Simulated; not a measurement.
Level of theory: DFT PBE, scalar-relativistic, plane waves, PAW. All cells share a 420 eV cutoff and Γ-centred k meshes spaced at most about 0.3 Å⁻¹ (about 0.25 or finer for metals, 2π included). No spin polarisation.

Temperature and zero-point effects are left out.

Compare these two cells of MgZn₃Te₄, each relaxed at this level.

A.

```
Mg Zn Te
1.0
     6.26457    0.00000    0.00000
     0.00000    6.26457    0.00000
     0.00000    0.00000    6.26457
Mg Zn Te
1 3 4
Direct
  0.00000 0.00000 0.00000
  0.00000 0.50000 0.50000
  0.50000 0.00000 0.50000
  0.50000 0.50000 0.00000
  0.25674 0.25674 0.74326
  0.25674 0.74326 0.25674
  0.74326 0.25674 0.25674
  0.74326 0.74326 0.74326
```

B.

```
Mg Zn Te
1.0
     4.12873    0.00000    0.00000
    -2.06437    3.57559    0.00000
     0.00000    0.00000   13.46943
Mg Zn Te
1 3 4
Direct
  0.00000 0.00000 0.00000
  0.00000 0.00000 0.25274
  0.00000 0.00000 0.74726
  0.00000 0.00000 0.50000
  0.33333 0.66667 0.13144
  0.33333 0.66667 0.62345
  0.66667 0.33333 0.37655
  0.66667 0.33333 0.86856
```

Problem. Which would you expect to be lower, and how large is the difference?

Solution. A is lower, by 250 meV/atom. A has Mg and Zn ordered on zinc blende sites, space group P-43m (No. 215), 30.7 Å³/atom and a gap of 1.24 eV on its mesh; B has Mg and Zn ordered on nickel arsenide sites, space group P-3m1 (No. 164), 24.9 Å³/atom and no gap. Counting Te atoms around Mg and Zn (those within 1.25 times the shortest such distance or 1.15 times the sum of covalent radii), A has Mg 4, Zn 4 and B has Mg 6, Zn 6. The lower one is the more open, so pressure narrows the difference. Both come from invented guesses. Shaken at random and relaxed again, A came back.

These runs have no spin–orbit coupling, which can matter for Te. Kohn–Sham gaps at this level usually fall short of measured ones. The missing spin–orbit coupling can work the other way here. Cells without such a test can be saddle points.
